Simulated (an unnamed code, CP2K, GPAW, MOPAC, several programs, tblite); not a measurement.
# What cheap methods get right for NiS2, part 2 of 2

NiS2 is computed with 9 methods, from the cheapest up to r2SCAN.

Several programs; a static lattice, no spin polarisation.

### Step 6. PBE/SZV (small basis, CP2K 2026.2)

Input file run.inp:

```
&GLOBAL
 PROJECT run
 RUN_TYPE ENERGY_FORCE
 PRINT_LEVEL LOW
&END GLOBAL
&FORCE_EVAL
 METHOD QS
 STRESS_TENSOR ANALYTICAL
 &DFT
  BASIS_SET_FILE_NAME BASIS_MOLOPT
  POTENTIAL_FILE_NAME GTH_POTENTIALS
  &QS
   EXTRAPOLATION USE_GUESS
  &END QS
  &MGRID
   CUTOFF 500
   REL_CUTOFF 50
  &END MGRID
  &XC
   &XC_FUNCTIONAL PBE
   &END XC_FUNCTIONAL
  &END XC
  &KPOINTS
   SCHEME MONKHORST-PACK 5 5 5
   SYMMETRY F
   FULL_GRID F
  &END KPOINTS
  &SCF
   ADDED_MOS 9
   EPS_SCF 1e-6
   MAX_SCF 80
   &DIAGONALIZATION
   &END DIAGONALIZATION
   &MIXING
    METHOD BROYDEN_MIXING
    ALPHA 0.3
   &END MIXING
   &SMEAR
    METHOD FERMI_DIRAC
    ELECTRONIC_TEMPERATURE [K] 232
   &END SMEAR
   &PRINT
    &ITERATION_INFO
    &END ITERATION_INFO
   &END PRINT
  &END SCF
  &PRINT
   &BAND_STRUCTURE
    FILE_NAME bands.bs
    ADDED_MOS 6
    &KPOINT_SET
     UNITS B_VECTOR
     SPECIAL_POINT 0.00000000 0.00000000 0.00000000
     NPOINTS 0
    &END KPOINT_SET
    &KPOINT_SET
     UNITS B_VECTOR
     SPECIAL_POINT -0.50000000 -0.50000000 -0.50000000
     NPOINTS 0
    &END KPOINT_SET
    &KPOINT_SET
     UNITS B_VECTOR
     SPECIAL_POINT -0.50000000 -0.19403070 -0.80596930
     NPOINTS 0
    &END KPOINT_SET
    &KPOINT_SET
     UNITS B_VECTOR
     SPECIAL_POINT -0.19403070 0.19403070 -0.50000000
     NPOINTS 0
    &END KPOINT_SET
    &KPOINT_SET
     UNITS B_VECTOR
     SPECIAL_POINT 0.00000000 0.00000000 -0.50000000
     NPOINTS 0
    &END KPOINT_SET
    &KPOINT_SET
     UNITS B_VECTOR
     SPECIAL_POINT 0.00000000 0.34701535 -0.34701535
     NPOINTS 0
    &END KPOINT_SET
    &KPOINT_SET
     UNITS B_VECTOR
     SPECIAL_POINT -0.34701535 0.00000000 -0.65298465
     NPOINTS 0
    &END KPOINT_SET
    &KPOINT_SET
     UNITS B_VECTOR
     SPECIAL_POINT -0.50000000 0.00000000 -0.50000000
     NPOINTS 0
    &END KPOINT_SET
    &KPOINT_SET
     UNITS B_VECTOR
     SPECIAL_POINT 0.25000000 0.25000000 0.25000000
     NPOINTS 0
    &END KPOINT_SET
    &KPOINT_SET
     UNITS B_VECTOR
     SPECIAL_POINT -0.50000000 -0.37761228 -0.62238772
     NPOINTS 0
    &END KPOINT_SET
    &KPOINT_SET
     UNITS B_VECTOR
     SPECIAL_POINT 0.25000000 0.00000000 0.00000000
     NPOINTS 0
    &END KPOINT_SET
    &KPOINT_SET
     UNITS B_VECTOR
     SPECIAL_POINT 0.00000000 0.25000000 0.00000000
     NPOINTS 0
    &END KPOINT_SET
    &KPOINT_SET
     UNITS B_VECTOR
     SPECIAL_POINT 0.00000000 0.00000000 0.25000000
     NPOINTS 0
    &END KPOINT_SET
    &KPOINT_SET
     UNITS B_VECTOR
     SPECIAL_POINT 0.25000000 0.25000000 0.00000000
     NPOINTS 0
    &END KPOINT_SET
    &KPOINT_SET
     UNITS B_VECTOR
     SPECIAL_POINT 0.25000000 0.00000000 0.25000000
     NPOINTS 0
    &END KPOINT_SET
    &KPOINT_SET
     UNITS B_VECTOR
     SPECIAL_POINT 0.00000000 0.25000000 0.25000000
     NPOINTS 0
    &END KPOINT_SET
   &END BAND_STRUCTURE
  &END PRINT
 &END DFT
 &SUBSYS
  &CELL
   A 5.30563664 0.00000000 0.00000000
   B 4.18326061 3.26345076 0.00000000
   C 4.18326061 1.43871987 2.92919716
  &END CELL
  &COORD
   SCALED
   Ni -0.00003141 -0.00003141 -0.00003141
   S 0.40725872 0.40725872 0.40725872
   S 0.25943936 0.25943936 0.25943936
  &END COORD
  &KIND Ni
   BASIS_SET SZV-MOLOPT-SR-GTH
   POTENTIAL GTH-PBE
  &END KIND
  &KIND S
   BASIS_SET SZV-MOLOPT-SR-GTH
   POTENTIAL GTH-PBE
  &END KIND
 &END SUBSYS
 &PRINT
  &STRESS_TENSOR
  &END STRESS_TENSOR
  &FORCES
  &END FORCES
 &END PRINT
&END FORCE_EVAL
```

Started as:

```console
$ cp2k.psmp -i run.inp
```

The log of the run, shortened:

```text
[...]
 CP2K| version string:                                       CP2K version 2026.2
[...]
                             - Atoms:                                          3
[...]
                             - Spherical basis functions:                     18
[...]
 Number of electrons:                                                         30
[...]
     1 NoMix/Diag. 0.30E+00     1.22308533      -189.4380802050 -1.89E+02
[...]
    18 Broy./Diag. 0.30E+00     0.00000034      -189.2459703821 -1.74E-05
  *** SCF run converged in    18 steps ***
[...]
  Overlap energy of the core charge distribution:               0.00000000003545
  Self energy of the core charge distribution:               -309.49828583191209
  Core Hamiltonian energy:                                     88.47195538439183
  Hartree energy:                                              53.98195093221986
  Exchange-correlation energy:                                -22.20150741302103
  Electronic entropic energy:                                  -0.00008345386605
  Fermi energy:                                                 0.39866617171522
  Total energy:                                              -189.24597038214444
  Total energy (extrapolated to T->0):                       -189.24592865521140
[...]
 ENERGY| Total FORCE_EVAL ( QS ) energy [hartree]           -189.245968898152967
 FORCES| Atomic forces [hartree/bohr]
 FORCES|   Atom     x               y               z               |f|
 FORCES|      1  1.09760184E-03  3.77594512E-04  2.35295898E-04   1.18434436E-03
 FORCES|      2  5.23309822E-02  1.79998904E-02  1.12117426E-02   5.64644218E-02
 FORCES|      3 -5.22794676E-02 -1.79822766E-02 -1.12008458E-02   5.64088995E-02
 FORCES| Sum     1.14911648E-03  3.95208308E-04  2.46192650E-04
 FORCES| Total atomic force                                       1.23986657E-03
 STRESS| Analytical stress tensor [bar]
 STRESS|                        x                   y                   z
 STRESS|      x        2.39458931874E+05   9.71512228818E+03   6.05019240575E+03
 STRESS|      y        9.71512228818E+03   2.14576382591E+05   2.08213787349E+03
 STRESS|      z        6.05019240575E+03   2.08213787349E+03   2.12517897604E+05
 STRESS| 1/3 Trace                                             2.22184404023E+05
 STRESS| Determinant                                           1.08909376946E+16
[...]
```

Hardware: 2 threads of Arm Neoverse V1, shared host.

No gap; pressure 22.2 GPa.

Further single points at scaled volumes (the reference cell, shape and fractional coordinates held; logs not shown):

```tsv
volume (Å³/atom)	energy (meV/atom, from the lowest)
14.88	611.6
15.89	352.5
16.91	177.6
17.92	65.3
18.93	0.0
```

The lowest point lies at the end of the range, so no fit is made.

### Step 7. PBE (plane waves, the unnamed code)

Input file input.yaml:

```yaml
crystal:
  lattice:
    - [1.7255317146, 0.9962361999, 4.9172994497]
    - [-1.7255317146, 0.9962361999, 4.9172994497]
    - [0.0, -1.9924723999, 4.9172994497]
  atoms:
    - { symbol: Ni, position: [-3.14088e-05, -3.14088e-05, -3.14088e-05] }
    - { symbol: S, position: [0.4072587173, 0.4072587173, 0.4072587173] }
    - { symbol: S, position: [0.2594393581, 0.2594393581, 0.2594393581] }
kpoints:
  mp_grid: { grid: [8, 8, 8] }
  band_path:
    path:
      - [0.0, 0.0, 0.0]
      - [-0.5, -0.5, -0.5]
      - [-0.5, -0.1940306971, -0.8059693029]
      - [-0.1940306971, 0.1940306971, -0.5]
      - [0.0, 0.0, -0.5]
      - [0.0, 0.3470153486, -0.3470153486]
      - [-0.3470153486, 0.0, -0.6529846514]
      - [-0.5, 0.0, -0.5]
      - [0.25, 0.25, 0.25]
      - [-0.5, -0.3776122788, -0.6223877212]
    npoints: 1
hamiltonian:
  xc: pbe
scf:
  occupations: { method: fermi_dirac, width: 0.02 }
  n_extra_bands: 4
output:
  forces: true
  stress: true
  eigenvalues: true
```

Started as:

```console
$ dft run input.yaml --threads 2 --pin off --max-ram 2764MiB --backend cpu --events-out ev --progress --plain --runs-dir out
```

The log of the run, shortened:

```text
Warning: RAYON_NUM_THREADS=2 ignored (pool sized by the plan → 2); use --threads N
[...]
scf.n_extra_bands = 4 over 15 filled bands (N_el = 30.0): the run solves 19 bands
[...]
Pseudopotentials: kind: paw
Pseudopotential: Ni, paw, valence charge 18, recommended cutoff 420 eV (normal), Ni.paw
Pseudopotential: S, paw, valence charge 6, recommended cutoff 420 eV (normal), S.paw
Functional definition: PBE
[...]
Crystal: 3 atoms, lattice volume = 50.718 Å³
Basis set: ecut = 420 eV, 989 PW (Γ), FFT grids on a1−a3, a2−a3, a3, exchange–correlation on 48×48×72 points (8 copies of the dense FFT grid, shifted against one another)
Bands: 19, of which v1, the nominal top of the filled ones, is band 15 counted from 1 (14 counted from 0)
Symmetry: 6 space group operations
Space group: R3m (ITA 160), of the structure as read, at distance tolerance 3.7e-5 Å
k-points: 65 of 512 (time reversal used)
[...]
SCF iter   7: F=-7644.039349 eV  HF=-7644.039349 eV  |F-HF|=1.86e-8  |Δ(HF+E_count)|=   2.28e-7  Δρ=5.68e-6  dr2=1.66e-8  ethr=3.33e-10  ⟨swp⟩=5.4  Hψ=5734  notcnv=0
[...]
NSCF: frozen V_eff on 10 k-points
SCF converged after 7 iterations
Free energy (F): -7644.039349 eV
[...]
E sigma→0 (E₀):  -7644.038467 eV
Entropy (-TS):   -0.001764 eV (-0.588 meV/atom)
Fermi energy:    9.521338 eV
[...]
--- Forces (eV/Å), atoms counted from 1 ---
  atom   1  Ni     0.00000000    -0.00000000     0.00300387
  atom   2  S      0.00000000    -0.00000000     0.20445547
  atom   3  S      0.00000000     0.00000000    -0.20746289
[...]
--- Stress (GPa, compression-positive) ---
        3.345404       0.000000       0.000000
        0.000000       3.345404      -0.000000
        0.000000      -0.000000       3.400818
  P = ⅓ Tr σ = 3.3639 GPa (33.639 kbar)
--- Band table (eV; the first three rows and the last of 65) ---
  k-point 0: bands = ["-94.3386", "-55.1282", "-54.5665", "-54.5665", "-7.6271", "-2.9765", "1.8193", "4.3117", "4.3117", "5.9768", "5.9768", "7.6042", "9.6198", "9.6198", "9.7311", "9.7311", "11.5398", "12.3195", "16.1569"]
[...]
```

It took 3.8 s on 2 threads of Arm Neoverse V1, shared host; peak memory 0.35 GiB.

No gap; pressure 3.4 GPa.

### Step 8. r2SCAN (plane waves, the unnamed code)

input.yaml, as its differences from that of step 7:

```diff
@@ -25,3 +25,3 @@
 hamiltonian:
-  xc: pbe
+  xc: r2scan
 scf:
```

Started as:

```console
$ dft run input.yaml --threads 2 --pin off --max-ram 2764MiB --backend cpu --events-out ev --progress --plain --runs-dir out
```

The log of the run, shortened:

```text
Warning: RAYON_NUM_THREADS=2 ignored (pool sized by the plan → 2); use --threads N
[...]
scf.n_extra_bands = 4 over 15 filled bands (N_el = 30.0): the run solves 19 bands
[...]
[... 1 set-up line as earlier in the session ...]
Pseudopotential: Ni, paw, valence charge 18, recommended cutoff 500 eV (meta_gga), Ni.paw
Pseudopotential: S, paw, valence charge 6, recommended cutoff 500 eV (meta_gga), S.paw
Functional definition: r2SCAN
[...]
Crystal: 3 atoms, lattice volume = 50.718 Å³
Basis set: ecut = 500 eV, 1289 PW (Γ), FFT grids on a1−a3, a2−a3, a3, exchange–correlation on 108×108×160 points (64 copies of the dense FFT grid, shifted against one another)
Bands: 19, of which v1, the nominal top of the filled ones, is band 15 counted from 1 (14 counted from 0)
[... 2 set-up lines as earlier in the session ...]
k-points: 65 of 512 (time reversal used)
[...]
NSCF: frozen V_eff on 10 k-points
SCF converged after 8 iterations
Free energy (F): -7657.302272 eV
[...]
E sigma→0 (E₀):  -7657.301707 eV
Entropy (-TS):   -0.001129 eV (-0.376 meV/atom)
Fermi energy:    9.413600 eV
[...]
--- Forces (eV/Å), atoms counted from 1 ---
  atom   1  Ni     0.00000000    -0.00000000     0.00049528
  atom   2  S      0.00000000     0.00000000    -0.06538128
  atom   3  S      0.00000000    -0.00000000     0.06484417
[...]
--- Stress (GPa, compression-positive) ---
        1.172327       0.000000       0.000000
        0.000000       1.172327       0.000000
        0.000000       0.000000       0.997666
  P = ⅓ Tr σ = 1.1141 GPa (11.141 kbar)
--- Band table (eV; the first three rows and the last of 65) ---
  k-point 0: bands = ["-98.1522", "-57.4760", "-56.9023", "-56.9023", "-8.5531", "-3.6752", "1.3648", "3.9202", "3.9202", "5.7611", "5.7611", "7.2001", "9.4800", "9.4800", "9.5703", "9.5703", "11.5766", "12.6262", "16.3963"]
[...]
```

It took 9.8 s on 2 threads of Arm Neoverse V1, shared host; peak memory 0.5 GiB.

No gap; pressure 1.1 GPa.

### Step 9. All methods side by side

Run the same way but not shown above: GFN2-xTB (tblite), coarse PBE.

Gap and time are those of the single point on the reference cell; the volume comes from each method's relaxation, or else from its energy curve; the modulus is at fixed shape. Times are rough (shared host).

```tsv
method	kind	gap (eV)	volume (Å³/atom)	B₀ (GPa)	atoms computed	CPU time
PM7	semi-empirical	–	–	–	81	–
GFN1-xTB (tblite)	tight binding	0.00	17.65	79	81	–
GFN2-xTB (tblite)	tight binding	0.00	16.87	86	81	–
PBE/DZVP	small basis	0.00	17.65	91	3	–
PBE/single-zeta	small basis	0.00	–	–	3	–
PBE/SZV	small basis	0.00	–	–	3	–
coarse PBE	low cutoff and mesh	0.00	17.87	122	3	1.9 s
PBE	plane waves	0.00	–	–	3	7.4 s
r2SCAN	plane waves	0.00	–	–	3	19 s
```

### Step 10. Summary of results

This closing draws on all 2 parts.

| quantity | value |
| --- | --- |
| r2SCAN | no gap |
| gap: nearest and farthest of the other methods | GFN1-xTB (tblite), GFN2-xTB (tblite), PBE/DZVP, PBE/single-zeta, PBE/SZV, coarse PBE (about 0.00 eV off) |

For the gap (full PBE left aside), GFN1-xTB (tblite), GFN2-xTB (tblite), PBE/DZVP, PBE/single-zeta, PBE/SZV, coarse PBE tie for nearest to r2SCAN. A minimal basis or a coarse cutoff and mesh shifts results by its own error, so closeness to r2SCAN can be chance. Cluster runs see only the k-points that fold onto the zone centre, so their gaps can miss the band edges. PM7 ended in an unphysical state and is left out of the comparison. No r2SCAN modulus is at hand, so moduli aren't ranked. Overlaps count as a gap of zero in the misses; they are PBE/DZVP -0.60, PBE/single-zeta -0.73, PBE/SZV -0.16, coarse PBE -0.57, PBE -0.58, r2SCAN -0.47 eV. r2SCAN is a yardstick, not the truth.
